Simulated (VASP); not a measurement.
# BeTe in VASP: a series of runs

Runs on BeTe. Level: PBEsol. Tasks: single point, molecular dynamics.

Program: VASP 6.6.1. These are calculated values, not measurements. Logs are shortened: lines on timing, memory, paths and dates and some standing lists are left out, and cuts for length are marked.

## Step 1: Starting point

The cell holds a slab with vacuum, 6 atoms: a = 3.856 Å, b = 3.753 Å, c = 18.935 Å, α = 90.00°, β = 90.00°, γ = 60.04°.

The cell was built by a generator and needn't be a form met in nature.

## Step 2: Single point, PBEsol

INCAR

```
ALGO = Normal ; EDIFF = 1E-6
ENCUT = 520 ; GGA = PS
ISIF = 2 ; ISMEAR = 1
LASPH = T ; LCHARG = F
LREAL = F ; LWAVE = F
NBANDS = 21 ; NELM = 100
PREC = Accurate ; SIGMA = 0.15
```

KPOINTS

```
k-points
0
Gamma
  4 4 1
```

POSCAR

```
BeTe
1.0
   -3.8564580000      0.0000000000      0.0000000000
   -1.8739070000      3.2513610000      0.0000000000
    0.0000000000      0.0000000000    -18.9348350000
Be Te
3 3
Direct
    0.6918365195      0.6889293437      0.8596323126
    0.3287729316      0.4140653714      0.6884392180
    0.8979658481      0.0826500041      0.5281623526
    0.7222553706      0.7073096466      0.9792959379
    0.3479015399      0.4017895890      0.8100076922
    0.9684195165      0.0985805636      0.6501987474
```

Potentials or basis: VASP PAW PBE potentials, release 64 (Be, Te).

On the command line:

```bash
$ cat potpaw_PBE.64/Be/POTCAR potpaw_PBE.64/Te/POTCAR > POTCAR
$ mpirun -np 1 vasp_std > vasp.out
```

OUTCAR:

```text
EDIFF = 1E-6
   ENCUT = 520
   GGA = PS
   ISIF = 2
   ISMEAR = 1
   LASPH = T
   LREAL = F
   NELM = 100
   PREC = Accurate

 ion  position               nearest neighbor table
   1  0.692  0.689  0.860-   4 2.27   5 2.29   5 2.39   5 2.50
   2  0.329  0.414  0.688-   6 2.26   5 2.30   6 2.34   6 2.35
   3  0.898  0.083  0.528-   6 2.33
   4  0.722  0.707  0.979-   1 2.27
   5  0.348  0.402  0.810-   1 2.29   2 2.30   1 2.39   1 2.50   6 3.67
   6  0.968  0.099  0.650-   2 2.26   3 2.33   2 2.34   2 2.35   5 3.67

  LATTYP: Found a simple monoclinic cell.
 ALAT       =     3.7527157895
 B/A-ratio  =     5.0456352311
 C/A-ratio  =     1.0147665241
 COS(beta)  =    -0.4797644163

  Lattice vectors:

 A1 = (  -1.8739070000,   3.2513610000,   0.0000000000)
 A2 = (   0.0000000000,   0.0000000000, -18.9348350000)
 A3 = (  -1.9825510000,  -3.2513610000,   0.0000000000)

Analysis of symmetry for initial positions (statically):
=====================================================================
 Subroutine PRICEL returns:
 Original cell was already a primitive cell.

 Routine SETGRP: Setting up the symmetry group for a
 simple monoclinic supercell.

 Subroutine GETGRP returns: Found  1 space group operations
 (whereof  1 operations were pure point group operations)
 out of a pool of  4 trial point group operations.

The static configuration has the point symmetry C_1 .

Analysis of symmetry for dynamics (positions and initial velocities):
=====================================================================
 Subroutine PRICEL returns:
 Original cell was already a primitive cell.

 Routine SETGRP: Setting up the symmetry group for a
 simple monoclinic supercell.

 Subroutine GETGRP returns: Found  1 space group operations
 (whereof  1 operations were pure point group operations)
 out of a pool of  4 trial point group operations.

The dynamic configuration has the point symmetry C_1 .

 Subroutine INISYM returns: Found  1 space group operations
 (whereof  1 operations are pure point group operations),
 and found     1 'primitive' translations

[... 86 lines left out ...]
   NELM   =    100;   NELMIN=  2; NELMDL= -5     # of ELM steps
   EDIFF  = 0.1E-05   stopping-criterion for ELM
   LREAL  =      F    real-space projection
   EDIFFG = 0.1E-04   stopping-criterion for IOM
   NSW    =      0    number of steps for IOM
   IBRION =     -1    ionic relax: 0-MD 1-quasi-New 2-CG
   NFREE  =      0    steps in history (QN), initial steepest desc. (CG)
   ISIF   =      2    stress and relaxation
   ISYM   =      2    0-nonsym 1-usesym 2-fastsym
   POTIM  = 0.5000    time-step for ionic-motion
   TEBEG  =    0.0;   TEEND  =   0.0 temperature during run
   PSTRESS=    0.0 pullay stress
   NELECT =      24.0000    total number of electrons
   NUPDOWN=      -1.0000    fix difference up-down
   EMIN   =  10.00;   EMAX   =-10.00  energy-range for DOS
   EFERMI =   0.00;   METHOD = LEGACY
   ISMEAR =     1;   SIGMA  =   0.15  broadening in eV -4-tet -1-fermi 0-gaus
   EFERMI_NEDOS =   21; number of points for ismear=-14 and -15
   IALGO  =     38    algorithm
   IMIX   =      4    mixing-type and parameters
     AMIX     =   0.40;   BMIX     =  1.00
     AMIX_MAG =   1.60;   BMIX_MAG =  1.00
  volume/ion in A,a.u.               =      39.57       267.03
  Fermi-wavevector in a.u.,A,eV,Ry     =   0.762618  1.441138  7.912952  0.581586
  Thomas-Fermi vector in A             =   1.862118
   LORBIT       =      0    0 simple, 1 ext, 2 COOP (PROOUT), +10 PAW based schemes
   GGA     = PS    functional components
   LHFCALC =     F    Hartree Fock is set to
   AEXX    =    0.0000 exact exchange contribution
   IVDW    =     0    specifies the selected vdW correction
   LEPSILON=     F    determine dielectric tensor
   LRPA    =     F    only Hartree local field effects (RPA)
 non-spin polarized calculation
 Methfessel and Paxton  Order N= 1 SIGMA  =   0.15
  energy-cutoff  :      520.00
  volume of cell :      237.42
 maximum number of plane-waves:      6418
 NGX is ok and might be reduce to    30
   NGX = 15   NGY = 13   NGZ = 71

 number of electron      24.0000000 magnetization

 Free energy of the ion-electron system (eV)
  ---------------------------------------------------
  ext. energy  EPLUGINS =         0.00000000
  ---------------------------------------------------
  free energy    TOTEN  =       -19.90601594 eV

  energy without entropy =      -19.88863392  energy(sigma->0) =      -19.90022194

 E-fermi :   0.8779     XC(G=0):  -6.0101

 val. band max:        0.8734438361   @ k =  -0.2500   0.2500   0.0000
 cond. band min:       0.8843166509   @ k =   0.2500   0.5000   0.0000
 fundamental gap:      0.0108728147
 Fermi energy:         0.8779299671

 k-point     1 :       0.0000    0.0000    0.0000
  band No.  band energies     occupation
      1     -12.5910      2.00000
      2     -11.5145      2.00000
      3     -10.2396      2.00000
      4      -5.2551      2.00000
      5      -3.1628      2.00000
      6      -1.2076      2.00000
[... 229 lines left out ...]
     20       6.2044      0.00000
     21       6.6875      0.00000

------------------------ aborting loop because EDIFF is reached ----------------------------------------

  FORCE on cell =-STRESS in cart. coord.  units (eV):
  Direction    XX          YY          ZZ          XY          YZ          ZX
  --------------------------------------------------------------------------------------
  -------------------------------------------------------------------------------------
  Total        0.7976526     -0.1396072      5.7727247     -0.3323769     -1.1228823     -0.4844466
  in kB        5.3828097     -0.9421129     38.9561567     -2.2429833     -7.5775622     -3.2691976
  external PRESSURE =      14.4656178 kB  Pullay stress =       0.0000000 kB

 VOLUME and BASIS-vectors are now :
 -----------------------------------------------------------------------------
  energy-cutoff  :      520.00
  volume of cell :      237.42
      direct lattice vectors                 reciprocal lattice vectors
    -3.856458000  0.000000000  0.000000000    -0.259305300 -0.149449421  0.000000000
    -1.873907000  3.251361000  0.000000000     0.000000000  0.307563510  0.000000000
     0.000000000  0.000000000-18.934835000     0.000000000  0.000000000 -0.052812713

 POSITION                                       TOTAL-FORCE (eV/Angst)
 -----------------------------------------------------------------------------------
     -3.95903      2.23996    -16.27700        -0.573876      0.767745      0.438589
     -2.04382      1.34628    -13.03548         0.551290      0.350175     -0.187331
     -3.61785      0.26872    -10.00067        -0.050718     -0.007556      0.471878
     -4.11078      2.29972    -18.54281         0.065578      0.020992     -0.706569
     -2.09458      1.30636    -15.33736         0.606367     -0.767392     -0.624867
     -3.91940      0.32052    -12.31141        -0.598641     -0.363964      0.608300
 -----------------------------------------------------------------------------------
    total drift:                                0.000225     -0.000220     -0.000077

  FREE ENERGIE OF THE ION-ELECTRON SYSTEM (eV)
  ---------------------------------------------------
  free  energy   TOTEN  =       -19.9060159444 eV

  energy  without entropy=      -19.8886339244  energy(sigma->0) =      -19.90022194
```

Wall time 58 s (1 thread of Intel Xeon Platinum 8488C (Sapphire Rapids), shared host); peak memory 0.33 GiB.

Results:

```yaml
Free_energy: -19.9060 eV
Largest_force: 1.161 eV/Å
Band_gap_on_the_k_mesh: none (metal or under the smearing width)
```

Forces in eV/Å, atoms in the order of the input:
```
Be  -0.574  0.768  0.439
Be   0.551  0.350 -0.187
Be  -0.051 -0.008  0.472
Te   0.066  0.021 -0.707
Te   0.606 -0.767 -0.625
Te  -0.599 -0.364  0.608
```

Caveat: the k mesh is coarse (spacing up to 0.48 Å⁻¹), so the values aren't converged; the PAW data sets were made with another functional, which shifts forces and pressure a little.

## Step 3: Single point, PBEsol

INCAR

```
SYSTEM = BeTe
PREC = Accurate
ENCUT = 520
EDIFF = 1E-6
ISMEAR = 1
SIGMA = 0.15
LREAL = .False.
LASPH = .True.
NELM = 60
ALGO = Normal
ISIF = 2
LWAVE = .False.
LCHARG = .False.
GGA = PS
NBANDS = 21
```

KPOINTS

```
regular mesh
0
Gamma
  4 4 1
  0 0 0
```

POSCAR

```
BeTe
1.0
   -3.8564580000      0.0000000000      0.0000000000
   -1.8739070000      3.2513610000      0.0000000000
    0.0000000000      0.0000000000    -18.9348350000
Be Te
3 3
Direct
    0.6921476701      0.7019620399      0.8586654703
    0.3422497913      0.4046769953      0.6879658576
    0.8995464564      0.0609901515      0.5276911048
    0.7190883275      0.7065767228      0.9795239304
    0.3470461728      0.4020381004      0.8102342059
    0.9713562368      0.1003376740      0.6498792305
```

Potentials or basis: VASP PAW PBE potentials, release 64 (Be, Te).

On the command line:

```bash
$ cat potpaw_PBE.64/Be/POTCAR potpaw_PBE.64/Te/POTCAR > POTCAR
$ mpirun -np 1 vasp_std > vasp.out
```

Wall time 60 s (1 thread of Intel Xeon Platinum 8488C (Sapphire Rapids), shared host); peak memory 0.33 GiB.

It converged, with:

* Free energy: -19.9309 eV
* Largest force: 1.324 eV/Å
* Band gap on the k mesh: none (metal or under the smearing width)

Forces in eV/Å, atoms in the order of the input:
```
Be  -0.303  0.575  0.301
Be   0.841  0.694 -0.333
Be  -0.061  0.004  0.393
Te   0.060  0.026 -0.557
Te   0.313 -0.586 -0.527
Te  -0.850 -0.712  0.723
```

Levels at points of the mesh, in eV from the Fermi level:
```tsv
k point	band 9	band 10	band 11	band 12	band 13	band 14	band 15	band 16
(0.00, 0.00, 0.00)	-0.82	-0.65	-0.15	1.28	1.42	2.84	3.22	3.60
(0.50, 0.00, 0.00)	-2.56	-1.86	-1.70	0.11	0.53	0.55	2.20	3.25
(0.00, 0.50, 0.00)	-2.62	-2.29	-1.57	0.11	0.16	0.71	1.56	2.69
(0.50, 0.50, 0.00)	-2.65	-1.95	-1.63	-0.04	0.33	0.80	1.83	3.02
```

Caveat: the k mesh is coarse (spacing up to 0.48 Å⁻¹), so the values aren't converged; the PAW data sets were made with another functional, which shifts forces and pressure a little. Spin-orbit coupling is left out, which matters for the levels of Te.

## Step 4: Single point, PBEsol

INCAR

```
SYSTEM = BeTe
  PREC = Accurate
  ENCUT = 520
  EDIFF = 1E-6
  ISMEAR = 1
  SIGMA = 0.15
  LREAL = .FALSE.
  LASPH = .TRUE.
  NELM = 100
  ALGO = Normal
  ISIF = 2
  LWAVE = .FALSE.
  LCHARG = .TRUE.
  GGA = PS
  LELF = .TRUE.
  LVHAR = .TRUE.
  NBANDS = 21
```

KPOINTS

```
regular mesh
0
G
  4 4 1
  0 0 0
```

POSCAR

```
BeTe
1.0
   -3.8564580000      0.0000000000      0.0000000000
   -1.8739070000      3.2513610000      0.0000000000
    0.0000000000      0.0000000000    -18.9348350000
Be Te
3 3
Direct
    0.6921808086      0.7220453219      0.8570697870
    0.3407413269      0.4053410249      0.6883231885
    0.9018028096      0.0410203604      0.5264233884
    0.7160822113      0.7059219201      0.9798262831
    0.3462649867      0.4016920914      0.8105350271
    0.9750886093      0.1012834318      0.6494530848
```

On the command line:

```bash
$ cat potpaw_PBE.64/Be/POTCAR potpaw_PBE.64/Te/POTCAR > POTCAR
$ mpirun -np 1 vasp_std > vasp.out
```

Run time: 49 s. Hardware: 1 thread of Intel Xeon Platinum 8488C (Sapphire Rapids), shared host; peak memory 0.34 GiB.

It converged, with:

* Free energy: -19.9973 eV
* Largest force: 1.195 eV/Å
* Band gap on the k mesh: none (metal or under the smearing width)

Forces on the atoms (eV/Å):
```
Be   0.056  0.141 -0.013
Be   0.587  0.657 -0.228
Be  -0.083  0.024  0.231
Te   0.052  0.043 -0.330
Te  -0.051 -0.160 -0.445
Te  -0.561 -0.705  0.784
```

Levels at points of the mesh, in eV from the Fermi level:
| k point | band 8 | band 9 | band 10 | band 11 | band 12 | band 13 | band 14 | band 15 | band 16 | band 17 |
| --- | --- | --- | --- | --- | --- | --- | --- | --- | --- | --- |
| (0.00, 0.00, 0.00) | -1.10 | -0.72 | -0.63 | -0.28 | 1.32 | 1.48 | 2.91 | 3.29 | 3.57 | 3.69 |
| (0.50, 0.00, 0.00) | -2.91 | -2.54 | -1.78 | -1.74 | 0.12 | 0.54 | 0.57 | 2.21 | 3.24 | 3.66 |
| (0.00, 0.50, 0.00) | -3.36 | -2.61 | -2.25 | -1.52 | 0.13 | 0.20 | 0.70 | 1.62 | 2.72 | 3.41 |
| (0.50, 0.50, 0.00) | -3.21 | -2.59 | -2.03 | -1.57 | -0.06 | 0.37 | 0.83 | 1.89 | 3.04 | 3.10 |

Caveat: the k mesh is coarse (spacing up to 0.48 Å⁻¹), so the values aren't converged; the PAW data sets were made with another functional, which shifts forces and pressure a little.

(Continued in part 2 of 2.)
